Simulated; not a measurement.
Computed with DFT PBE, scalar-relativistic, plane waves, PAW. Settings: cutoff 420 eV, Γ-centred meshes spaced at most about 0.3 Å⁻¹ (2π included), Gaussian smearing. No spin polarisation.

Temperature and zero-point effects are left out.

Two relaxed structures of SiGe₂C₃:

1. Space group P6_3mc (No. 186), hexagonal, a = 3.202 Å, c = 15.716 Å. Si has 4 C at 1.89–1.94 Å; Ge on its first site has 4 C at 1.97–2.02 Å; Ge on its second site has 4 C at 1.97–1.99 Å; C on its first site is surrounded by 3 Si at 1.94 Å and 1 Ge at 2.02 Å; C on its second site is surrounded by 4 Ge at 1.97–1.99 Å; 1 more site not described.

2. Space group P6_3mc (No. 186), hexagonal, a = 3.195 Å, c = 15.779 Å. Around Si lie 4 C at 1.90–1.94 Å; around Ge on its first site lie 4 C at 1.97–2.00 Å; Ge on its second site has 4 C at 1.97–2.01 Å; around C on its first site lie 4 Ge at 1.97–2.00 Å; C on its second site is surrounded by 1 Si at 1.90 Å and 3 Ge at 1.97 Å; 1 more site not described.

Question: Which is lower in energy, and by how much?

Answer: Cell 1 is lower, by 6 meV/atom. Cell 1 has space group P6_3mc (No. 186), 11.6 Å³/atom and a gap of 2.10 eV on its mesh; cell 2 has Si and Ge ordered on wurtzite sites, space group P6_3mc (No. 186), 11.6 Å³/atom and a gap of 2.10 eV. Even the lower one lies +0.24 eV/atom against the reference forms of the elements (uncorrected), so neither is stable at this level. Both come from invented guesses.

Kohn–Sham gaps at this level usually fall short of measured ones. Cells relaxed within their symmetry can be saddle points.
